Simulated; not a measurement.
**Trial structures of SnPdS4: starts and ends**

Method: DFT PBE, scalar-relativistic, plane waves, PAW. All cells share a 420 eV cutoff and Γ-centred k meshes spaced at most about 0.3 Å⁻¹ (about 0.25 or finer for metals, 2π included). No spin polarisation in the final relaxations.

Each guess was relaxed in cell and atoms at zero pressure, within the symmetry of its start. All energies are static (0 K, no zero-point motion). Coordination counts S atoms around Pd and Sn (those within 1.25 times the shortest such distance or 1.15 times the sum of covalent radii; a plus sign parts nearer from farther groups; the shortest distance is added where it is long for a bond).

| guess | made from | start group | V start (Å³/atom) | end group | V end (Å³/atom) | coordination at the end | gap on mesh (eV) | E over the lowest end (meV/atom) |
| --- | --- | --- | --- | --- | --- | --- | --- | --- |
| 1 | SrCaI4 type | Cmmm | 27.0 | Cmmm | 21.5 | Sn 6, Pd 6 | 0 | 0 |
| 2 | TaVB4 type | P6/mmm | 18.9 | ? | ? | ? | ? | ? |
| 3 | CaBiAu4 type | F-43m | 21.6 | F-43m | 18.7 | Sn 12 from 3.2 Å, Pd 12 from 3.2 Å | 0 | 754 |
| 4 | PdRhPb4 type | I422 | 20.7 | I422 | 19.4 | Sn 8, Pd 8 | 0 | 34 |
| 5 | random cell | P-6m2 | 23.9 | P-6m2 | 35.0 | Sn 3, Pd 6+3 from 3.5 Å | 0 | 936 |

Guess 2 as it starts:

```cif
data_structure
_symmetry_space_group_name_H-M 'P6/mmm'
_symmetry_Int_Tables_number 191
_cell_length_a 3.9852
_cell_length_b 3.9852
_cell_length_c 8.2582
_cell_angle_alpha 90.000
_cell_angle_beta 90.000
_cell_angle_gamma 120.000
_cell_volume 113.58
loop_
_atom_site_label
_atom_site_type_symbol
_atom_site_symmetry_multiplicity
_atom_site_Wyckoff_symbol
_atom_site_fract_x
_atom_site_fract_y
_atom_site_fract_z
_atom_site_occupancy
Sn1 Sn 1 a 0.00000 0.00000 0.00000 1
Pd1 Pd 1 b 0.00000 0.00000 0.50000 1
S1 S 4 h 0.33333 0.66667 0.73669 1
```

Task: Predict the end of this guess and its energy over the lowest end.

Result: It ends in space group P6/mmm (No. 191), with a = 4.358 Å, c = 6.814 Å, 18.7 Å³/atom and no gap. It lies 0.54 eV/atom over the lowest end, above guess 4 and below guess 3. Counting S atoms around Pd and Sn, this end has Sn 12 from 3.1 Å, Pd 12 from 2.9 Å and the lowest (guess 1) has Sn 6, Pd 6.

Space group P6/mmm (No. 191). a = 4.358 Å, b = 4.358 Å, c = 6.814 Å, α = 90.00°, β = 90.00°, γ = 120.00°
```
atom  site  symmetry       x       y       z
  Sn    1a     6/mmm  0.0000  0.0000  0.0000
  Pd    1b     6/mmm  0.0000  0.0000  0.5000
   S    4h       3m.  0.3333  0.6667  0.7239
```

Formation energies are uncorrected and refer to the elements' standard structures at the same level. The references include grey tin.

Task: Is the lowest end bound against the elements?

Result: Too close to call: its formation energy is −0.02 eV/atom. The formation energy is too near zero to say whether this cell lies below the elements.

A magnetic state wasn't ruled out in cells without spin, among them Cmmm, F-43m. The reference form of S is held partly by dispersion forces, which this level lacks. Cells relaxed within their symmetry can be saddle points. A lower structure may well exist outside this small set. Some structure types and database cells were kept out of the candidates from the start, so a known form may be missing.

Time and hardware: 5 of the runs behind this (PBE cell relaxation; inputs of 6 atoms) took 43 s to 2.5 min of wall time each (median 2 min), on one thread of Intel Xeon Platinum 8259CL (Skylake/Cascade Lake). Launch command: `dft run input.yaml --threads 1 --pin off --max-ram 2560MiB --backend cpu --events-out ev --progress --plain --runs-dir out`. The hosts were shared, so the times are rough. The program was a development build.
